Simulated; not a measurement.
A trial form of TePbS4

Level of theory: DFT PBE, scalar-relativistic, plane waves, PAW. Cutoff 420 eV, Gaussian smearing, Γ-centred meshes. Cell and atoms relax first on a coarse mesh, the cell is then made exact in the group found at 0.06 to 0.08 Å, and last on a converged mesh; the steps can't lower the symmetry of their start. No spin polarisation.

The cell of TePbS4 is invented: species swapped into a database cell of CaPbI4 (C2/m, No. 12), with Te on the Ca sites and S on the I sites. The dimensions are guesses.

```
Te Pb S
1.0
     7.28724   -2.00352    0.00000
     7.28724    2.00352    0.00000
    -3.35060    0.00000    6.15067
Te Pb S
1 1 4
Direct
  0.50000 0.50000 0.50000
  0.00000 0.00000 0.00000
  0.62490 0.62490 0.30127
  0.12201 0.12201 0.78109
  0.37510 0.37510 0.69873
  0.87799 0.87799 0.21891
```

Energies over the elements count from the elements' standard structures at the same level, with no fitted energy shifts.

Question: Describe the relaxed structure.

Answer: The symmetry stays C2/m (No. 12). The volume per atom shrinks by 6.6 %, from 29.9 to 27.9 Å³. The shortest distance goes from 2.77 Å (Te–S) to 2.69 Å (Te–S). The end is written in a standard setting, so origin, axes and order of atoms can differ from the start's. Conventional cell: a = 14.557 Å, b = 3.855 Å, c = 6.610 Å, β = 115.3°. Te is surrounded by 6 S at 2.69–2.70 Å; Pb is surrounded by 6 S at 2.72–2.74 Å; around S on its first site lie 1 Te at 2.69 Å and 2 Pb at 2.72 Å; around S on its second site lie 2 Te at 2.70 Å and 1 Pb at 2.74 Å.

```
Te Pb S
1.0
     7.27842   -1.92728    0.00000
     7.27842    1.92728    0.00000
    -2.82274    0.00000    5.97745
Te Pb S
1 1 4
Direct
  0.50000 0.50000 0.50000
  0.00000 0.00000 0.00000
  0.38171 0.38171 0.05675
  0.88109 0.88109 0.54729
  0.61829 0.61829 0.94325
  0.11891 0.11891 0.45271
```

Question: How does it come out in energy, and is it a metal?

Answer:

* Formation energy: +0.07 eV/atom
* Gap on the 8×8×6 mesh of the 6-atom cell: 0 eV (the bands overlap slightly)

It can't be a ground state, since the elements alone are lower.

The last run used Gaussian smearing of 0.10 eV. No dispersion correction is applied, so the spacing and binding between layers, chains or molecules are poorly described. Spin–orbit coupling, which can matter for Pb and Te, is left out. The zero gap may come from the functional, which often closes small gaps. The reference forms of S and Te are held partly by dispersion forces, which this level lacks. Symmetry constrained the relaxation, so the result can be a saddle point.

Run times: 3 of the runs behind this (PBE cell relaxation; inputs of 6 atoms) took 21 s to 5.4 min of wall time each, on one thread of AMD EPYC 7R43 (Zen 3). Launch command: `dft run input.yaml --threads 1 --pin off --max-ram 2560MiB --backend cpu --events-out ev --progress --plain --runs-dir out`. The hosts were shared with other jobs. The program was a development build.
